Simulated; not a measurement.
LaCuSb2, settings compared

The input file (plane waves):

```yaml
crystal:
  lattice:
    - [4.365045, 0.0, 0.0]
    - [0.0, 4.365045, 0.0]
    - [0.0, 0.0, 10.140558]
  atoms:
    - { symbol: La, position: [0.25, 0.25, 0.7448] }
    - { symbol: La, position: [0.75, 0.75, 0.2552] }
    - { symbol: Cu, position: [0.75, 0.25, 0.0] }
    - { symbol: Cu, position: [0.25, 0.75, 0.0] }
    - { symbol: Sb, position: [0.75, 0.25, 0.5] }
    - { symbol: Sb, position: [0.25, 0.75, 0.5] }
    - { symbol: Sb, position: [0.25, 0.25, 0.1645] }
    - { symbol: Sb, position: [0.75, 0.75, 0.8355] }
  symmetry: { tolerance: 0.0003 }
kpoints:
  mp_grid: { grid: [4, 4, 2], shift: [0, 0, 0] }
magnetization:
  spin_polarized: false
scf:
  occupations: { method: fermi_dirac }
hamiltonian:
  pseudopotentials: { kind: paw }
  xc: pbe
basis:
  ecutwfc: 420
output:
  forces: true
  stress: true
  eigenvalues: true
```

Launch command:

```bash
dft run input.yaml --threads 1 --pin off --max-ram 2560MiB --backend cpu --events-out ev --progress --plain --runs-dir out
```

Origin of the cell: a known structure type with other elements, at an estimated volume, so it need not be a known compound.

The smearing width isn't typed, so it takes its default of 0.1 eV.

Output of this run (shortened):

```
Pseudopotentials: kind: paw
Pseudopotential: La, paw, valence charge 11, recommended cutoff 420 eV (normal), La.paw
Pseudopotential: Cu, paw, valence charge 19, recommended cutoff 420 eV (normal), Cu.paw
Pseudopotential: Sb, paw, valence charge 15, recommended cutoff 420 eV (normal), Sb.paw
Functional definition: PBE
  exchange = pbe_x(kappa = kappa, mu = beta*pi^2/3)
  correlation = pbe_c(beta = beta)
Crystal: 8 atoms, lattice volume = 193.214 Å³
Basis set: ecut = 420 eV, 3825 PW (Γ), exchange–correlation on 60×60×144 points (8 copies of the dense FFT grid, shifted against one another)
Bands: 72, of which v1, the nominal top of the filled ones, is band 60 counted from 1 (59 counted from 0)
Symmetry: 16 space group operations
Space group: P4/nmm (ITA 129), of the structure as read, at distance tolerance 1.7e-3 Å
[… 7 lines left out …]
Initial density: superposition of atomic densities (neutral atoms: chi_scale 0, normalization atom), corrected by the library's trained network
Functional: x = pbe(κ = 0.804, μ = 0.219515), c = pbe(β = 0.066725)
SCF iter   1: F=—  HF=-51694.215862 eV  Δρ=3.37e-3  dr2=5.00e-2
SCF iter   2: F=—  HF=-51694.217189 eV  Δρ=2.50e-3  dr2=1.81e-2
SCF iter   3: F=—  HF=-51694.217440 eV  Δρ=2.56e-3  dr2=2.17e-2
SCF iter   4: F=—  HF=-51694.215506 eV  Δρ=5.46e-4  dr2=3.74e-3
SCF iter   5: F=—  HF=-51694.215035 eV  Δρ=3.31e-4  dr2=7.95e-4
SCF iter   6: F=—  HF=-51694.214964 eV  Δρ=1.13e-4  dr2=8.53e-5
SCF iter   7: F=—  HF=-51694.214940 eV  Δρ=1.33e-4  dr2=6.62e-5
SCF iter   8: F=—  HF=-51694.214934 eV  Δρ=3.72e-5  dr2=5.36e-6
SCF iter   9: F=—  HF=-51694.214934 eV  Δρ=2.48e-5  dr2=2.70e-6
SCF iter  10: F=—  HF=-51694.214933 eV  Δρ=1.70e-5  dr2=5.22e-7
SCF iter  11: F=-51694.214933 eV  HF=-51694.214933 eV  Δρ=3.28e-6  dr2=2.86e-8
SCF 1 converged in 11 iterations: F = -51694.214933 eV  dr2 = 2.86e-8
SCF converged after 11 iterations
Free energy (F): -51694.214933 eV
Harris-Foulkes:  -51694.214933 eV  (|F-HF|=2.08e-8)
Internal energy: -51694.158112 eV  (E = F + TS)
E sigma→0 (E₀):  -51694.186522 eV
Entropy (-TS):   -0.056822 eV (-7.103 meV/atom)
Fermi energy:    12.632581 eV
--- Per-component energies (eV) ---
  E_band       = -1419.698790
  E_kinetic    = 1819.594973
  E_local      = -19390.653862  (includes V_loc(G=0)·N_el)
  E_nonlocal   = 2433.814028
  E_hartree    = 8834.052422
  E_xc         = -1013.995471
  E_vxc        = -914.937858  (∫ρ·V_xc dr)
  E_paw        = -32475.063159  (= ΣΔE_a)
  E_vpaw       = -3035.640299  (= ΣTr[D̂ρ^β])
  E_aug_tail   = 0.000550  (compensation charges beyond the density's cutoff)
  E_ewald      = -11901.907592
  E_smearing   = -0.056822  (= −TS)
  Σ components = -51694.214933   (vs F -51694.214933, Δ=0.00e0)
--- Forces (eV/Å), atoms counted from 1 ---
  atom   1  La     0.000000     0.000000     0.504792
  atom   2  La     0.000000     0.000000    -0.504792
  atom   3  Cu    -0.000000     0.000000    -0.000000
  atom   4  Cu    -0.000000     0.000000     0.000000
  atom   5  Sb     0.000000     0.000000     0.000000
  atom   6  Sb     0.000000     0.000000    -0.000000
  atom   7  Sb     0.000000     0.000000    -0.864619
  atom   8  Sb     0.000000     0.000000     0.864619
  max |Σ_I F_I| component: 0.0 eV/Å
--- Stress (GPa, compression-positive) ---
        2.146981       0.000000       0.000000
        0.000000       2.146981       0.000000
        0.000000       0.000000       2.666044
  P = ⅓ Tr σ = 2.3200 GPa (23.200 kbar)
```

The same input was run again with these changes:

1. `hamiltonian.dispersion` default → d4; `kpoints.mp_grid.shift` [0, 0, 0] → [0.5, 0.5, 0.5]
2. `scf.occupations.method` fermi_dirac → methfessel_paxton; `scf.occupations.width` default → 0.01; `scf.mixing.preconditioner` default → local_kerker
3. `scf.initial_density.chi_scale` default → 0.0; `scf.lower_state_search` default → standard
4. `scf.occupations.method` fermi_dirac → tetrahedron

```tsv
run	end	SCF iterations	P (GPa)	max force component (eV/Å)	moment (μB)	ΔE(σ→0) (meV/atom)
base	converged	11	2.32	0.865	–	0
1	converged	8	-0.60	0.804	–	–
2	converged	9	2.25	0.859	–	0.70
3	converged	13	2.32	0.865	–	0.00
4	converged	10	2.14	0.836	–	3.68
```

Energies are compared only where functional, datasets, charge and starting cell are the same.

Caveats of the base run: no moments, though an odd count or open d shells may carry them; no spin-orbit coupling, though heavy elements are present; the k mesh is coarse if the cell is a metal.

Run 4: forces and stress under tetrahedra may miss the slope of the energy.

Time of the base run: 15 s on 1 thread of Intel(R) Xeon(R) Platinum 8259CL CPU @ 2.50GHz (Skylake/Cascade Lake), on a shared host, peak memory 0.65 GiB, from the program's own first density.
